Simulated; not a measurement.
The elements of this relaxed trial crystal are hidden behind letters.

```
lattice vectors (Å)
  -1.5815    1.5815   13.3130
   1.5815   -1.5815   13.3130
   1.5815    1.5815  -13.3130
fractional positions
X 0.4085 0.4085 0.0000
X 0.5915 0.5915 0.0000
Z 0.5000 0.5000 0.0000
Q 0.8383 0.8383 0.0000
Q 0.2815 0.2815 0.0000
Q 0.0000 0.0000 0.0000
Q 0.1617 0.1617 0.0000
Q 0.7185 0.7185 0.0000
```

These are results of DFT PBE, scalar-relativistic, plane waves, PAW, not measurements. Cutoff 420 eV, Γ-centred 14×14×14 mesh (8-atom cell), Gaussian smearing of 0.10 eV, no spin polarisation.

* Space group: I4/mmm (No. 139)
* Conventional cell: a = 3.163 Å, c = 26.626 Å
* Volume per atom: 16.65 Å³
* Density: 13.87 g/cm³
* Energy over the elements: −0.04 eV/atom
* Gap on the 14×14×14 mesh of the 8-atom cell: 0 eV (a metal)

Energies are uncorrected and count from the elements' standard states at the same level.

Question: X is a d-block element of period 5, Z is a p-block element of period 2 and Q is a d-block element of period 6. Which elements are they?

Answer: X = Zr, Z = B, Q = W, so the formula is Zr2BW5. Density times volume gives a mean mass of 13.87 × 16.65/1.6605 = 139.1 u per atom, and this set has 139.1 u. Around Zr lie 1 B at 2.44 Å, 4 W at 2.92 Å, 4 Zr at 3.16 Å and 5 W at 3.31–3.38 Å; around B lie 4 W at 2.24 Å and 2 Zr at 2.44 Å; W on a site of symmetry 4mm has 4 W at 2.70 Å, 4 Zr at 2.92 Å and 5 W at 3.16–3.19 Å; 2 more sites not described. Other sets within the hints have nearly the same mass, so mass alone doesn't settle it; this one was computed.

These runs have no spin–orbit coupling, which can matter for W. A later test with randomly moved atoms came back to the same energy, though modes that don't fit the test's cell weren't probed.

Wall time of the runs with 8 atoms in the input, where recorded: PBE single point, 41 s; PBE cell relaxation (2 runs), 41 s to 4.4 min each. They ran on one thread of AMD EPYC 9R45 (Zen 5). Launch command: `dft run input.yaml --threads 1 --pin off --max-ram 2560MiB --backend cpu --events-out ev --progress --plain --runs-dir out`. Each time covers all that its run computed. The hosts were shared with other jobs. The program was a development build.
